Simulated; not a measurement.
## LaGa$_{2}$H$_{2}$, a known structure type with other elements, at an estimated volume

```
Ga H La
1.0
     2.18504    3.87415    0.03897
    -2.21159    3.88947   -0.06025
     0.10613   -0.01314    4.80357
Ga H La
2 2 1
Direct
  0.30830 0.34668 0.45358
  0.66444 0.66238 0.52758
  0.36310 0.32752 0.08905
  0.67428 0.67281 0.90594
  0.01910 0.99953 0.00258
```

Method: a composed functional ({exchange: r2scan, correlation: pbesol}), no spin polarisation; PAW, plane waves to 500 eV, 5×5×4 (shifted by 0.5, 0, 0 steps) mesh, cold occupations (width 0.0381 eV), atoms fixed.

- Contacts: Ga–H at 1.76 Å: least valence density 0.52 e/Å³ and ELF 0.42 there. La–H at 2.52 Å: least valence density 0.17 e/Å³ and ELF 0.12 there. Both are smooth PAW fields, read partly inside the augmentation spheres.
- Stress: The pressure is -6.8 GPa (compression positive), so with the atoms held at these fractions the cell would first shrink; the forces are large, so a full relaxation may end otherwise. The principal stresses -9.6, -7.6, -3.1 GPa differ, so its shape would change too.
- Electronic structure: It is a metal, with about 1.6 states/eV a cell as the mean within 0.25 eV of the Fermi level, mostly La d (43 %), Ga p (25 %) and La f (19 %).
- Charges: Bader charges in e: La +1.65, Ga -0.22, H -0.60. In the mean La gives up most and H takes most.
- Forces: The largest is on Ga1: 1.03 eV/Å, components (0.67, 0.39, 0.69). It makes 126° with the line to a nearest neighbour, H3 at 1.76 Å.

Origin: a known structure type with other elements, at an estimated volume, so it need not be a known compound. Caveats: the k mesh is coarse if the cell is a metal; f levels without a U or exact exchange are poorly placed.

Run time: the run behind this (5 atoms in its input) needed 96 s of wall time on one thread (processor not recorded). The program was a development build.
